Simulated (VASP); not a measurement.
# Native point defects of SrCl2, part 5 of 17

Which native defect is cheapest in SrCl2, and how does that change with the growth condition? The start is a cell from a database of measured crystal structures.

VASP 6.6.1, plane waves and PAW; the level of theory is named at each step.

So far. Step 2 (The host at zero pressure): The run ended after 3 ionic steps, 0.009 eV below its first step, once forces and stress met EDIFFG = -0.02. Step 4 (The supercell without the defect): The perfect cell has a gap of 5.21 eV on this mesh, with its valence-band top at -0.043 eV, and charged states follow.

## Step 5: Relaxing the atoms

This step: PBE; plane waves and PAW (Cl) (VASP 6.6.1).

System of this step: Cl2. The cell holds 2 atoms: 2 Cl. Its edges and angles: a = 11.000 Å, b = 11.500 Å, c = 14.000 Å, α = 90.0°, β = 90.0°, γ = 90.0°. Vacuum lies along a, b and c.

The reference for Cl is the Cl2 molecule, relaxed in a box at the cutoff of the large cell.

INCAR

```
SYSTEM = Cl
PREC = Normal
ENCUT = 300
EDIFF = 1E-05
NELM = 120
ISMEAR = 0
SIGMA = 0.01
LREAL = Auto
ALGO = Fast
GGA = PE
NBANDS = 13
LORBIT = 11
LWAVE = .FALSE.
LCHARG = .FALSE.
NCORE = 8
IBRION = 2
NSW = 20
ISIF = 2
EDIFFG = -0.03
POTIM = 0.4
MAXMIX = 40
ISYM = 0
```

POSCAR

```
Cl
1.0
   11.0000000000      0.0000000000      0.0000000000
    0.0000000000     11.5000000000      0.0000000000
    0.0000000000      0.0000000000     14.0000000000
Cl
2
Direct
    0.5000000000      0.5000000000      0.4289285700
    0.5000000000      0.5000000000      0.5710714300
```

KPOINTS

```
Automatic mesh
0
Gamma
1 1 1
0 0 0
```

The projector-augmented-wave data sets are Cl (PBE family, release 64).

Launch:

```
$ mpirun -np 8 vasp_gam
```

The program printed:

```text
[banner, memory and clock lines left out]
running    8 mpi-ranks, on    1 nodes
 distrk:  each k-point on    8 cores,    1 groups
 distr:  one band on    8 cores,    1 groups

 POSCAR found type information on POSCAR Cl
 POSCAR found :  1 types and       2 ions
 [... a notice as in an earlier step ...]

|                                                                             |
|               ----> ADVICE to this user running VASP <----                  |
|                                                                             |
|     You have a (more or less) 'small supercell' and for smaller cells       |
|     it is recommended to use the reciprocal-space projection scheme!        |
|     The real-space optimization is not efficient for small cells and it     |
|     is also less accurate ...                                               |
|     Therefore, set LREAL=.FALSE. in the INCAR file.                         |
|                                                                             |

 LDA part: xc-table for (Slater+PW92), standard interpolation
 POSCAR, INCAR and KPOINTS ok, starting setup
 FFT: planning ... GRIDC
 FFT: planning ... GRID_SOFT
 FFT: planning ... GRID
 WAVECAR not read
 entering main loop
       N       E                     dE             d eps       ncg     rms          rms(c)
DAV:   1     0.132847742163E+03    0.13285E+03   -0.20845E+03    34   0.352E+02
DAV:   2     0.263034465680E+02   -0.10654E+03   -0.10509E+03    47   0.836E+01
DAV:   3    -0.310395963102E+01   -0.29407E+02   -0.29385E+02    44   0.708E+01
DAV:   4    -0.385777745756E+01   -0.75382E+00   -0.75378E+00    31   0.123E+01
DAV:   5    -0.386631424562E+01   -0.85368E-02   -0.85368E-02    34   0.138E+00    0.111E+01
RMM:   6    -0.364449126985E+01    0.22182E+00   -0.12427E-01    26   0.222E+00    0.682E+00
RMM:   7    -0.356499007814E+01    0.79501E-01   -0.32404E-01    26   0.366E+00    0.414E-01
RMM:   8    -0.356483110250E+01    0.15898E-03   -0.35112E-02    26   0.145E+00    0.127E-01
RMM:   9    -0.356539223277E+01   -0.56113E-03   -0.61650E-03    27   0.523E-01    0.952E-02
RMM:  10    -0.356625525216E+01   -0.86302E-03   -0.87375E-04    28   0.180E-01    0.386E-02
RMM:  11    -0.356698342916E+01   -0.72818E-03   -0.15654E-04    26   0.836E-02    0.174E-02
RMM:  12    -0.356762771288E+01   -0.64428E-03   -0.75054E-05    25   0.502E-02    0.766E-03
RMM:  13    -0.356802871223E+01   -0.40100E-03   -0.58136E-05    24   0.352E-02    0.158E-02
RMM:  14    -0.356847880310E+01   -0.45009E-03   -0.57042E-05    24   0.351E-02    0.792E-03
RMM:  15    -0.356850871824E+01   -0.29915E-04   -0.23259E-05    21   0.196E-02    0.668E-03
RMM:  16    -0.356857727971E+01   -0.68561E-04   -0.64696E-06    19   0.143E-02    0.434E-03
RMM:  17    -0.356857642748E+01    0.85222E-06   -0.92195E-07    17   0.590E-03
   1 F= -.35685764E+01 E0= -.35685764E+01  d E =-.356858E+01
 curvature:   0.00 expect dE= 0.000E+00 dE for cont linesearch  0.000E+00
 trial: gam= 0.00000 g(F)=  0.377E-03 g(S)=  0.000E+00 ort = 0.000E+00 (trialstep = 0.100E+01)
 search vector abs. value=  0.377E-03
 bond charge predicted
       N       E                     dE             d eps       ncg     rms          rms(c)
DAV:   1    -0.356860699062E+01   -0.29711E-04   -0.32178E-02    26   0.893E-01    0.278E-01
RMM:   2    -0.356826898685E+01    0.33800E-03   -0.12560E-03    26   0.237E-01    0.108E-01
RMM:   3    -0.356866765292E+01   -0.39867E-03   -0.37803E-04    26   0.132E-01    0.559E-02
RMM:   4    -0.356868185840E+01   -0.14205E-04   -0.61100E-05    26   0.538E-02    0.194E-02
RMM:   5    -0.356867887038E+01    0.29880E-05   -0.19142E-05    20   0.263E-02
   2 F= -.35686789E+01 E0= -.35686789E+01  d E =-.102443E-03
 trial-energy change:   -0.000102  1 .order   -0.000083   -0.000377    0.000212
 step:   0.6402(harm=  0.6402)  dis= 0.00173  next Energy=    -3.568697 (dE=-0.121E-03)
 bond charge predicted
       N       E                     dE             d eps       ncg     rms          rms(c)
DAV:   1    -0.356870392947E+01   -0.22071E-04   -0.40084E-03    26   0.316E-01    0.112E-01
RMM:   2    -0.356871534492E+01   -0.11415E-04   -0.94761E-05    24   0.699E-02    0.370E-02
RMM:   3    -0.356872855427E+01   -0.13209E-04   -0.13335E-05    20   0.255E-02    0.261E-02
RMM:   4    -0.356874421735E+01   -0.15663E-04   -0.44738E-06    19   0.120E-02    0.163E-02
RMM:   5    -0.356874392988E+01    0.28747E-06   -0.17958E-06    19   0.802E-03
   3 F= -.35687439E+01 E0= -.35687439E+01  d E =-.167502E-03
 curvature:  -0.32 expect dE=-0.538E-06 dE for cont linesearch -0.538E-06
 trial: gam=-0.06231 g(F)=  0.168E-05 g(S)=  0.000E+00 ort = 0.252E-04 (trialstep = 0.928E+00)
 search vector abs. value=  0.765E-08
 reached required accuracy - stopping structural energy minimisation
```

The job ended after 4.6 s (8 MPI ranks of Intel Xeon Platinum 8488C (Sapphire Rapids), shared host; peak memory 1.1 GiB).

OUTCAR, selected parts (step 5):

```text
   k-points           NKPTS =      1   k-points in BZ     NKDIM =      1   number of bands    NBANDS=     13

   ENCUT  =  300.0 eV  22.05 Ry    4.70 a.u.  15.53 16.24 19.77*2*pi/ulx,y,z

   NELECT =      14.0000    total number of electrons

 E-fermi :  -7.0309

 k-point     1 :       0.0000    0.0000    0.0000
  band No.  band energies     occupation
    ...
      3     -11.7788      2.00000
      4      -9.7466      2.00000
      5      -9.7466      2.00000
      6      -7.0826      2.00000
      7      -7.0826      2.00000
      8      -4.0615      0.00000
      9      -0.3263      0.00000
     10       0.5480      0.00000
     11       0.5847      0.00000
     12       0.9032      0.00000
    ...

  Total       -0.1815433     -0.1782193     -0.1283940      0.0000007     -0.0000003     -0.0000028
  in kB       -0.1642375     -0.1612303     -0.1161547      0.0000006     -0.0000002     -0.0000026
  external PRESSURE =      -0.1472075 kB  Pullay stress =       0.0000000 kB

 POSITION                                       TOTAL-FORCE (eV/Angst)
 -----------------------------------------------------------------------------------
      5.50000      5.75000      6.00327         0.000028     -0.000000     -0.004666
      5.50000      5.75000      7.99673        -0.000028      0.000000      0.004666
 -----------------------------------------------------------------------------------
    total drift:                               -0.000006     -0.000005      0.000016

  FREE ENERGIE OF THE ION-ELECTRON SYSTEM (eV)
  ---------------------------------------------------
  free  energy   TOTEN  =        -3.5687439299 eV

  energy  without entropy=       -3.5687439299  energy(sigma->0) =       -3.56874393

[... 1 part as in an earlier step ...]

[... 7 further parts left out ...]
```

CONTCAR:

```
Cl
   1.00000000000000
    11.0000000000000000    0.0000000000000000    0.0000000000000000
     0.0000000000000000   11.5000000000000000    0.0000000000000000
     0.0000000000000000    0.0000000000000000   14.0000000000000000
  Cl
     2
Direct
     0.5000000388673386    0.4999999932645380    0.4288052168575124
     0.4999999611326614    0.5000000067354620    0.5711947831424876
```

No atom moved by 0.005 Å in the relaxation.

This step gave:

* electronic cycles: 27
* electrons: 14
* free energy (TOTEN): -3.569 eV
* gap between the highest filled and lowest empty level: 3.021 eV

The run ended after 3 ionic steps, 0.000 eV below its first step, once the forces on the free atoms met EDIFFG = -0.03.

Energy at zero smearing: -3.56874 eV.

## Step 6: Reference Sr

This step: PBE; plane waves and PAW (Sr_sv) (VASP 6.6.1).

System of this step: Sr. It takes space group Fm-3m (No. 225, cubic). The conventional cell has a = 6.080 Å, b = 6.080 Å, c = 6.080 Å, α = 90.00°, β = 90.00°, γ = 90.00°. Nearest to Sr lie 12 Sr at 4.30 Å.

The reference for Sr is its crystal, relaxed at the cutoff of the large cell.

INCAR

```
SYSTEM = Sr
PREC = Normal
ENCUT = 300
EDIFF = 1E-05
NELM = 120
ISMEAR = 1
SIGMA = 0.1
LREAL = Auto
ALGO = Fast
GGA = PE
NBANDS = 11
LORBIT = 11
LWAVE = .FALSE.
LCHARG = .FALSE.
KPAR = 8
IBRION = 2
NSW = 25
ISIF = 3
EDIFFG = -0.02
POTIM = 0.4
```

POSCAR

```
Sr
1.0
    0.0000000000      3.0400000000      3.0400000000
    3.0400000000      0.0000000000      3.0400000000
    3.0400000000      3.0400000000      0.0000000000
Sr
1
Direct
    0.0000000000      0.0000000000      0.0000000000
```

KPOINTS

```
Automatic mesh
0
Gamma
8 8 8
0 0 0
```

Potentials, in the order of the species: Sr_sv (PBE family, release 64).

Launch:

```
$ mpirun -np 8 vasp_std
```

The program printed:

```text
[banner, memory and clock lines left out]
running    8 mpi-ranks, on    1 nodes
 distrk:  each k-point on    1 cores,    8 groups
 distr:  one band on    1 cores,    1 groups

 POSCAR found type information on POSCAR Sr
 POSCAR found :  1 types and       1 ions
 [... a notice as in an earlier step ...]

 [... a notice as in an earlier step ...]

 LDA part: xc-table for (Slater+PW92), standard interpolation
 POSCAR, INCAR and KPOINTS ok, starting setup
 FFT: planning ... GRIDC
 FFT: planning ... GRID_SOFT
 FFT: planning ... GRID
 WAVECAR not read
 entering main loop
       N       E                     dE             d eps       ncg     rms          rms(c)
DAV:   1     0.222109276524E+02    0.22211E+02   -0.36377E+03   654   0.522E+02
DAV:   2    -0.608704058078E+00   -0.22820E+02   -0.22469E+02   777   0.115E+02
DAV:   3    -0.159790868864E+01   -0.98920E+00   -0.98142E+00   873   0.173E+01
DAV:   4    -0.163862844406E+01   -0.40720E-01   -0.40694E-01   830   0.364E+00
DAV:   5    -0.164002779189E+01   -0.13993E-02   -0.13993E-02   920   0.445E-01    0.108E+01
RMM:   6    -0.164096129491E+01   -0.93350E-03   -0.58113E-03   638   0.830E-01    0.615E+00
RMM:   7    -0.164155186010E+01   -0.59057E-03   -0.11117E-02   638   0.117E+00    0.270E-01
RMM:   8    -0.164159791894E+01   -0.46059E-04   -0.24997E-03   711   0.296E-01    0.710E-02
RMM:   9    -0.164167223500E+01   -0.74316E-04   -0.49996E-04   639   0.890E-02    0.472E-02
RMM:  10    -0.164170419449E+01   -0.31959E-04   -0.85948E-05   656   0.523E-02    0.652E-02
RMM:  11    -0.164170037503E+01    0.38195E-05   -0.48458E-05   585   0.381E-02
   1 F= -.16417004E+01 E0= -.16418760E+01  d E =-.164170E+01
 curvature:   0.00 expect dE= 0.000E+00 dE for cont linesearch  0.000E+00
 trial: gam= 0.00000 g(F)=  0.117E-64 g(S)=  0.289E-02 ort = 0.000E+00 (trialstep = 0.100E+01)
 search vector abs. value=  0.289E-02
 bond charge predicted
       N       E                     dE             d eps       ncg     rms          rms(c)
DAV:   1    -0.166346718811E+01   -0.21763E-01   -0.51110E-01   758   0.511E+00    0.101E+00
RMM:   2    -0.164828555109E+01    0.15182E-01   -0.40232E-02   646   0.156E+00    0.384E-01
RMM:   3    -0.164305030654E+01    0.52352E-02   -0.18403E-02   674   0.101E+00    0.431E-01
RMM:   4    -0.164355766376E+01   -0.50736E-03   -0.23319E-03   716   0.259E-01    0.465E-02
RMM:   5    -0.164370744253E+01   -0.14978E-03   -0.17690E-03   729   0.199E-01    0.524E-02
RMM:   6    -0.164374495931E+01   -0.37517E-04   -0.25579E-04   659   0.733E-02    0.581E-02
RMM:   7    -0.164381882858E+01   -0.73869E-04   -0.26479E-04   731   0.692E-02    0.129E-01
RMM:   8    -0.164383320518E+01   -0.14377E-04   -0.14223E-04   661   0.110E-01    0.689E-02
RMM:   9    -0.164383220739E+01    0.99779E-06   -0.15240E-05   488   0.234E-02
   2 F= -.16438322E+01 E0= -.16440484E+01  d E =-.213183E-02
 trial-energy change:   -0.002132  1 .order   -0.002180   -0.002892   -0.001467
 step:   2.0297(harm=  2.0297)  dis= 0.00000  next Energy=    -1.644635 (dE=-0.294E-02)
 bond charge predicted
       N       E                     dE             d eps       ncg     rms          rms(c)
DAV:   1    -0.166579327344E+01   -0.21960E-01   -0.54921E-01   740   0.529E+00    0.103E+00
RMM:   2    -0.164937631187E+01    0.16417E-01   -0.43567E-02   647   0.164E+00    0.401E-01
RMM:   3    -0.164369414711E+01    0.56822E-02   -0.20070E-02   673   0.107E+00    0.455E-01
RMM:   4    -0.164419203328E+01   -0.49789E-03   -0.23744E-03   713   0.269E-01    0.878E-02
RMM:   5    -0.164438980270E+01   -0.19777E-03   -0.18790E-03   728   0.199E-01    0.504E-02
RMM:   6    -0.164443596099E+01   -0.46158E-04   -0.27546E-04   659   0.764E-02    0.536E-02
RMM:   7    -0.164450017143E+01   -0.64210E-04   -0.31959E-04   725   0.851E-02    0.157E-01
RMM:   8    -0.164452411689E+01   -0.23945E-04   -0.15174E-04   665   0.116E-01    0.255E-02
RMM:   9    -0.164452535770E+01   -0.12408E-05   -0.17599E-05   496   0.280E-02
   3 F= -.16445254E+01 E0= -.16447392E+01  d E =-.282498E-02
 curvature:  -1.01 expect dE=-0.820E-06 dE for cont linesearch -0.820E-06
 trial: gam= 0.00000 g(F)=  0.228E-70 g(S)=  0.807E-06 ort =-0.483E-04 (trialstep = 0.121E+01)
 search vector abs. value=  0.808E-06
 reached required accuracy - stopping structural energy minimisation
```

Wall time 4 s (8 MPI ranks); peak memory 0.91 GiB.

Parts of OUTCAR (step 6):

```text
   k-points           NKPTS =     29   k-points in BZ     NKDIM =     29   number of bands    NBANDS=     11

   ENCUT  =  300.0 eV  22.05 Ry    4.70 a.u.   6.07  6.07  6.07*2*pi/ulx,y,z

   NELECT =      10.0000    total number of electrons

 E-fermi :   1.6300

 k-point     1 :       0.0000    0.0000    0.0000
  band No.  band energies     occupation
      1     -34.9483      2.00000
      2     -16.8319      2.00000
      3     -16.8319      2.00000
      4     -16.8319      2.00000
      5      -2.0320      2.00000
      6       4.0005      0.00000
      7       4.0005      0.00000
      8       4.0005      0.00000
      9       5.4916      0.00000
     10       5.4916      0.00000
    ...

  Total        0.0026409      0.0026409      0.0026409      0.0000000      0.0000000      0.0000000
  in kB        0.0781698      0.0781698      0.0781698      0.0000000      0.0000000      0.0000000
  external PRESSURE =       0.0781698 kB  Pullay stress =       0.0000000 kB

 POSITION                                       TOTAL-FORCE (eV/Angst)
 -----------------------------------------------------------------------------------
      0.00000      0.00000      0.00000         0.000000      0.000000      0.000000
 -----------------------------------------------------------------------------------
    total drift:                                0.000000     -0.000000      0.000000

  FREE ENERGIE OF THE ION-ELECTRON SYSTEM (eV)
  ---------------------------------------------------
  free  energy   TOTEN  =        -1.6445253577 eV

  energy  without entropy=       -1.6451670283  energy(sigma->0) =       -1.64473925

[... 2 parts as in an earlier step ...]

[... 14 further parts left out ...]
```

CONTCAR:

```
Sr
   1.00000000000000
    -0.0000000000000000    3.0023631742519039    3.0023631742519039
     3.0023631742519039    0.0000000000000000    3.0023631742519039
     3.0023631742519039    3.0023631742519039   -0.0000000000000000
  Sr
     1
Direct
     0.0000000000000000    0.0000000000000000    0.0000000000000000
```

The k-mesh is coarse for a metal.

Step by step:

```
step  energy less that of the first step (eV)  largest force (eV/Å)  pressure (GPa)  volume (Å³)
   1                                   0.0000                0.0000           -0.45        56.19
   2                                  -0.0021                0.0000           -0.23        55.17
   3                                  -0.0028                0.0000            0.01        54.13
```

```
conventional cell, symmetrised  before  after  change
                         a (Å)   6.080  6.005  -1.2 %
                         b (Å)   6.080  6.005  -1.2 %
                         c (Å)   6.080  6.005  -1.2 %
              volume (Å³/atom)   56.19  54.13  -3.7 %
```

Final coordinates:

```
Sr
1.0
     0.00000    3.00236    3.00236
     3.00236    0.00000    3.00236
     3.00236    3.00236    0.00000
Sr
1
Direct
  0.00000 0.00000 0.00000
```

This step gave:

| Item | Value |
| --- | --- |
| electronic cycles | 29 |
| electrons | 10 |
| free energy (TOTEN) | -1.645 eV |
| energy at zero smearing | -1.645 eV |
| Fermi energy | 1.63 eV |
| labelled metallic, from the levels on this mesh | yes |

The run ended after 3 ionic steps, 0.003 eV below its first step, once forces and stress met EDIFFG = -0.02.

Energy at zero smearing: -1.64474 eV.

[end of part 5 of 17]

[Lines on the potential files, build, host, timing and source positions are cut from VASP's logs without a mark.]

[Logs are printed without paths, hosts, clocks, repeated set-up lines and the standing remarks that a program may print on its own settings, such as how far it seeks lower states.]

[Hosts, paths, dates, database ids (printed as entryN), source tags and the programs' standing remarks are cut or masked in the printed files.]

[In band tables of VASP the shares of atoms and orbitals are scaled to a sum of 1 inside the atoms' spheres.]

[Runs that stopped without an error message from VASP are left out.]
